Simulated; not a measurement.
The calculation used DFT PBE, scalar-relativistic, plane waves, PAW, and for the lanthanide a 4f-in-core norm-conserving potential. Settings: cutoff 690 eV, Γ-centred meshes spaced at most about 0.3 Å⁻¹, and about 0.25 Å⁻¹ or finer for metals (2π included), Gaussian smearing. No spin polarisation in the final relaxations.

These are static total energies at zero pressure. All come from trial cells, and lower structures may exist.

Question: Order these relaxed structures of KTm3C by energy, lowest first, with the energy over the lowest of them.
1.

```
CELL_PARAMETERS angstrom
7.89981 0.00000 0.00000
-3.94990 6.84144 0.00000
0.00000 0.00000 6.04881
ATOMIC_POSITIONS crystal
K 0.33333 0.66667 0.75000
K 0.66667 0.33333 0.25000
Tm 0.13377 0.86623 0.25000
Tm 0.26754 0.13377 0.75000
Tm 0.13377 0.26754 0.25000
Tm 0.86623 0.13377 0.75000
Tm 0.73246 0.86623 0.25000
Tm 0.86623 0.73246 0.75000
C 0.00000 0.00000 0.00000
C 0.00000 0.00000 0.50000
```

2.

```
CELL_PARAMETERS angstrom
5.06545 0.00000 0.00000
0.00000 5.06545 0.00000
0.00000 0.00000 5.06545
ATOMIC_POSITIONS crystal
K 0.00000 0.00000 0.00000
Tm 0.00000 0.50000 0.50000
Tm 0.50000 0.00000 0.50000
Tm 0.50000 0.50000 0.00000
C 0.50000 0.50000 0.50000
```

Answer: 1 (0 meV/atom), 2 (114 meV/atom). Forms: 1 P6_3/mmc; 2 antiperovskite type, Pm-3m. Counting K or Tm atoms around C (for each partner element, those within 1.25 times its shortest distance or 1.15 times the sum of covalent radii, where it is the nearest in units of that sum or under 1.3): cell 1 has C 6; cell 2 has C 6. Even the lowest lies +0.19 eV/atom against the elements.

Cells relaxed within their symmetry can be saddle points. Some structure types and database cells were kept out of the candidates from the start, so a known form may be missing.

The lanthanide is trivalent by construction, without f bands, f moments or other valences. The reference runs of the other elements, and any phases without the lanthanide, used 420 eV, which shifts energies against them by under 10 meV/atom. The lanthanide's reference is the lowest of its hcp, dhcp and fcc cells.

Cost: of two of the runs behind this (PBE cell relaxation; inputs of 5 to 10 atoms), the shorter took 2.7 min of wall time and the longer 16 min, on one thread of AMD EPYC (Zen 3). Launch command: `dft run input.yaml --threads 1 --pin off --max-ram 2560MiB --backend cpu --events-out ev --progress --plain --runs-dir out`. The hosts were shared, and the program was a development build.
